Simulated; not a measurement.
All numbers below come from DFT PBE, scalar-relativistic, plane waves, PAW. All cells share a 420 eV cutoff and Γ-centred k meshes spaced about 0.3 Å⁻¹ or finer (0.25 for metals, 2π included). No spin polarisation.

These are static total energies at zero pressure.

Two forms of Li2AlO were relaxed alike.

A.

```cif
data_structure
_symmetry_space_group_name_H-M 'P3m1'
_symmetry_Int_Tables_number 156
_cell_length_a 2.8367
_cell_length_b 2.8367
_cell_length_c 7.4523
_cell_angle_alpha 90.000
_cell_angle_beta 90.000
_cell_angle_gamma 120.000
_cell_volume 51.93
loop_
_atom_site_label
_atom_site_type_symbol
_atom_site_symmetry_multiplicity
_atom_site_Wyckoff_symbol
_atom_site_fract_x
_atom_site_fract_y
_atom_site_fract_z
_atom_site_occupancy
Li1 Li 1 c 0.66667 0.33333 0.59528 1
Li2 Li 1 a 0.00000 0.00000 0.94509 1
Al1 Al 1 a 0.00000 0.00000 0.28653 1
O1 O 1 c 0.66667 0.33333 0.14100 1
```

B.

```cif
data_structure
_symmetry_space_group_name_H-M 'P-3m1'
_symmetry_Int_Tables_number 164
_cell_length_a 3.0422
_cell_length_b 3.0422
_cell_length_c 12.3705
_cell_angle_alpha 90.000
_cell_angle_beta 90.000
_cell_angle_gamma 120.000
_cell_volume 99.15
loop_
_atom_site_label
_atom_site_type_symbol
_atom_site_symmetry_multiplicity
_atom_site_Wyckoff_symbol
_atom_site_fract_x
_atom_site_fract_y
_atom_site_fract_z
_atom_site_occupancy
Li1 Li 2 d 0.66667 0.33333 0.94204 1
Li2 Li 2 c 0.00000 0.00000 0.82636 1
Al1 Al 2 d 0.33333 0.66667 0.40786 1
O1 O 2 d 0.33333 0.66667 0.88692 1
```

Problem. Which is lower in energy, and by how much?

Solution. B is lower, by 38 meV/atom. A has space group P3m1 (No. 156), 13.0 Å³/atom and no gap on its mesh; B has space group P-3m1 (No. 164), 12.4 Å³/atom and no gap. Counting Al or Li atoms around O (for each partner element, those within 1.25 times its shortest distance or 1.15 times the sum of covalent radii, where it is the nearest in units of that sum or under 1.3), A has O 6 and B has O 7. The denser one is the lower, and pressure would at first widen the difference. Both come from trial cells of a structure search, whose lowest cell (R3m, 13.6 Å³/atom) lies 11 meV/atom below the lower of the two.

In P3m1 an odd number of electrons in the primitive cell allows no gap without spin; a larger cell or a magnetic state could open one. Trial moments fell under 0.15 μB along the way in P3m1 and P-3m1; another start might hold them. With atoms moved at random, B came back. A had no clear such test and can be a saddle point. Some types were kept out of the candidates beforehand, so the set may lack a known form.

Wall times with 4 to 8 atoms in the input, where recorded: PBE single point (4 runs), 3.4 to 7.2 s each; PBE cell relaxation (3 runs), 21 to 39 s each. They ran on one thread of Intel Xeon Platinum 8488C (Sapphire Rapids). Launch command: `dft run input.yaml --threads 1 --pin off --max-ram 2560MiB --backend cpu --events-out ev --progress --plain --runs-dir out`. Each time covers all that its run computed. The hosts were shared, so the times are rough. The program was a development build.
